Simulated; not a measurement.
Run, ZrAl$_{2}$

Input file of the program:

```yaml
crystal:
  lattice:
    - [0.08587099, 3.64572661, 3.47687604]
    - [3.69450283, 0.1023924, 3.46035562]
    - [3.73716566, 3.67186803, 0.05972956]
  atoms:
    - { symbol: Zr, position: [0.001421, 0.949112, 0.02231] }
    - { symbol: Zr, position: [0.236578, 0.297686, 0.179283] }
    - { symbol: Al, position: [0.643132, 0.634832, 0.588715] }
    - { symbol: Al, position: [0.145722, 0.616974, 0.623117] }
    - { symbol: Al, position: [0.676665, 0.577939, 0.125473] }
    - { symbol: Al, position: [0.623519, 0.137587, 0.624207] }
kpoints:
  mp_grid: { grid: [5, 5, 5], shift: [0.5, 0.0, 0.5] }
magnetization:
  spin_polarized: false
scf:
  occupations: { method: fermi_dirac, width: 0.0667 }
  lower_state_search: "off"
  max_iter: 200
hamiltonian:
  pseudopotentials: { kind: paw }
  xc: r2scan
basis:
  ecutwfc: 500
  fft_grid_basis: typed
output:
  forces: true
  stress: true
  eigenvalues: true
  populations: true
  elf: true
  write_potential: true
  volumetric_format: npy
  dos:
    e_range: [-12, 8]
    de: 0.05
    projected: { site_lists: { Al: [Al], Zr: [Zr] } }
checkpoint:
  read: saved_state
```

The saved state is an earlier solution for the same cell, perhaps on another mesh. 

Excerpt of what it printed:

```
Free energy (F): -10552.3008 eV
Harris-Foulkes:  -10552.3008 eV  (|F-HF|=1.18e-8)
Internal energy: -10552.2703 eV  (E = F + TS)
E sigma→0 (E₀):  -10552.2856 eV
Entropy (-TS):   -0.0305 eV (-5.090 meV/atom)
Fermi energy:    13.1045 eV
--- Per-component energies (eV) ---
  E_band       = -134.5241
  E_kinetic    = 785.9434
  E_local      = -1552.2383  (includes V_loc(G=0)·N_el)
  E_nonlocal   = 204.4682
  E_hartree    = 569.2992
  E_xc         = -469.2828
  E_vxc        = -561.7867  (∫ρ·V_xc dr)
  E_paw        = -7838.6266  (= ΣΔE_a)
  E_vpaw       = -179.7316  (= ΣTr[D̂ρ^β])
  E_aug_tail   = 0.0000  (compensation charges beyond the density's cutoff)
  E_vtau       = 30.2229  (kinetic-family band-sum trace: ∫τ·v_τ [+ j·A + Jᵃ·Aᵃ] dr)
  E_ewald      = -2251.2637
  E_core_change = -0.5699  (= ΣΔE_core)
  E_smearing   = -0.0305  (= −TS)
--- Forces (eV/Å), atoms counted from 1 ---
  atom   1  Zr     0.9401    -1.8212     3.9684
  atom   2  Zr    -0.7802     5.3109    -1.7023
  atom   3  Al     1.3119     0.9969    -0.3629
  atom   4  Al    -0.3877    -2.2959     0.3007
  atom   5  Al     0.3360    -3.7282    -0.4687
  atom   6  Al    -1.4201     1.5376    -1.7353
--- Stress (GPa, compression-positive) ---
       21.4053      -4.2778      -2.4377
       -4.2778      30.0245      -4.4930
       -2.4377      -4.4930      41.2908
  P = ⅓ Tr σ = 30.9068 GPa (309.068 kbar)
```

Origin: a known structure type with other elements, at an estimated volume, so it need not be a known compound. Caveats: the k mesh is coarse if the cell is a metal; atoms or cell far from equilibrium.

The run behind this (6 atoms in its input) took 33 s of wall time on one thread (processor not recorded). The program was a development build.
